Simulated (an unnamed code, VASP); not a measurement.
**Two plane-wave programs on SnGe**

```
Sn Ge
1.0
     0.00000    2.91800    2.91800
     2.91800    0.00000    2.91800
     2.91800    2.91800    0.00000
Sn Ge
1 1
Direct
  0.00000 0.00000 0.00000
  0.50000 0.50000 0.50000
```

Alike in both runs: task single point; functional PBE; k mesh 12 × 12 × 12; occupations fermi-dirac, width 0.15 eV; no spin polarisation.

|  | VASP | unnamed code |
| --- | --- | --- |
| version | VASP 6.6.1 | unnamed code |
| potentials or method | VASP PAW PBE potentials, release 64 (Sn_d, Ge_d) | scalar-relativistic, plane waves, PAW |
| plane-wave cutoff (eV) | 520 | 420 |
| valence electrons in the cell | 28 | 28 |

VASP gave:

* gap on the k mesh at the Fermi level (eV): none
* pressure (GPa): -0.9

**Question.** Which values does the unnamed code return?

**Answer.** gap on the k mesh at the Fermi level (eV): none; pressure (GPa): -0.8.

A gap of «none» marks a metal or a gap that the smearing closes. With one functional, cell and mesh, what is left measures potentials, basis and numerics.

Run times:

- unnamed code: 6.2 s of wall time on 1 thread of an Arm Neoverse N1, started by `dft run input.yaml --threads 1 --pin off --max-ram 1228MiB --backend cpu --events-out ev --progress --plain --runs-dir out`.

Each run was timed once on a host shared with other jobs, which can slow it. A run may also have computed things that aren't shown. The unnamed code was a development build. These times show the scale of the cost.
